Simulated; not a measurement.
A relaxed cell of Te₂Pd₃ is given with its symmetry left out. The cell was found from a structure generator's guess, not taken from experiment.

Theory: DFT PBE, scalar-relativistic, plane waves, PAW. Cutoff 420 eV, Γ-centred mesh, Gaussian smearing, no spin polarisation.

```xyz
5
Lattice="5.1672 0.0000 0.0000 -2.5836 4.4749 0.0000 0.0000 0.0000 6.2362" Properties=species:S:1:pos:R:3 pbc="T T T"
Te    0.0000    0.0000    1.5619
Te    0.0000    0.0000    4.6743
Pd    2.5836    0.0000    3.1181
Pd   -1.2918    2.2375    3.1181
Pd    1.2918    2.2375    3.1181
```

Energies over the elements count from the elements' standard structures at the same level, with no fitted energy shifts.

(1) Find its symmetry and describe it.

(2) How far does it lie from the elements in energy?

(3) Is it a metal?

## Answers

(1) P6/mmm (No. 191). Conventional cell: a = 5.167 Å, c = 6.236 Å. Te has 6 Pd at 3.02 Å and 2 Te at 3.11–3.12 Å; Pd is surrounded by 4 Pd at 2.58 Å and 4 Te at 3.02 Å.

(2) +0.25 eV/atom. A positive value: parting into the elements would lower its energy.

(3) Yes, bands cross the Fermi level on the 12×12×6 mesh.

The last run used a 12×12×6 mesh (in the run's order of axes) for its 5-atom cell and Gaussian smearing of 0.10 eV. These runs have no spin–orbit coupling, which can matter for Te. The reference form of Te is held partly by dispersion forces, which this level lacks. A structure relaxed within its symmetry needn't be a true minimum. Another cell of Te2Pd3 relaxed alike, in I4/mmm, lies 230 meV/atom lower, so this cell isn't the stable form at this level.

Wall times with 5 atoms in the input, where recorded: PBE single point (2 runs), 7 to 45 s each; PBE cell relaxation (4 runs), 63 s to 2.6 min each. They ran on one thread of Intel Xeon at 2.7 GHz. Launch command: `dft run input.yaml --threads 1 --pin off --max-ram 2560MiB --backend cpu --events-out ev --progress --plain --runs-dir out`. This isn't a like-for-like benchmark. The hosts were shared, so the times are rough. The program was a development build.
